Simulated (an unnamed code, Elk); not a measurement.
Core-level binding energy of Mo in elemental Mo

```
Mo
1.0
     3.16279    0.00000    0.00000
     0.00000    3.16279    0.00000
     0.00000    0.00000    3.16279
Mo
2
Direct
  0.00000 0.00000 0.00000
  0.50000 0.50000 0.50000
```

The cell is held at a set volume and isn't relaxed, so it needn't be at zero pressure.

All numbers are PBEsol results (scalar-relativistic) from Elk 11.2.3 (with local patches), with a Γ-centred 8×8×8 k mesh, Fermi–Dirac smearing of 0.082 eV, R·Kmax = 7, lmax = 8, sphere radii Mo 2.45 bohr, no spin polarisation. Methods: all-electron APW+lo with Dirac cores.

Elk's basis wasn't converged run by run.

Part or all of an electron is taken from a core state of atom 1 (Mo) and put into the lowest empty bands, so the cell stays neutral. The hole repeats at 3.2 Å and is shared by both spins, which makes its energy higher than that of a spin-polarised hole, most of all for deep s shells.

PAW puts the pressure of this cell at -7.87 GPa.

```
         hole  ground-state level below the Fermi level (eV)  ΔE per electron (eV)  level below the new Fermi level (eV)  valence charge drawn into the sphere (e)
0.50 in 2p3/2                                        2463.43               2487.22                               2511.37                                     0.607
1.00 in 2p3/2                                        2463.43               2511.27                               2559.54                                         ?
```

Fill in "valence charge drawn into the sphere (e)" for the row "1.00 in 2p3/2".

1.219.

Which two entries should agree by Slater's transition-state argument, and do they?

The level at half a hole and the energy of the whole hole: 2511.37 against 2511.27 eV, a difference of 0.10 eV. The whole hole costs 47.8 eV more than the depth of the ground-state level.

What does the unnamed code give on PAW files with a hole dataset, in the same cell and mesh (cutoff 420 eV, files made under PBE, valence with spin)?

3p 384.64 eV, 3d 227.15 eV, 2p 2544.41 eV. For p, d and f shells these are weighted means of the spin–orbit lines, which lie above the line of higher j. The two programs treat the hole's spin and the core's relativity in different ways, so their absolute values needn't agree.

Wall time of the runs with 2 atoms in the input: unnamed code (2 runs), 6.4 to 11 s each. They ran on one thread of Intel Xeon Platinum 8259CL (Skylake/Cascade Lake). The times give a sense of scale. The hosts were shared, and the unnamed code was a development build.
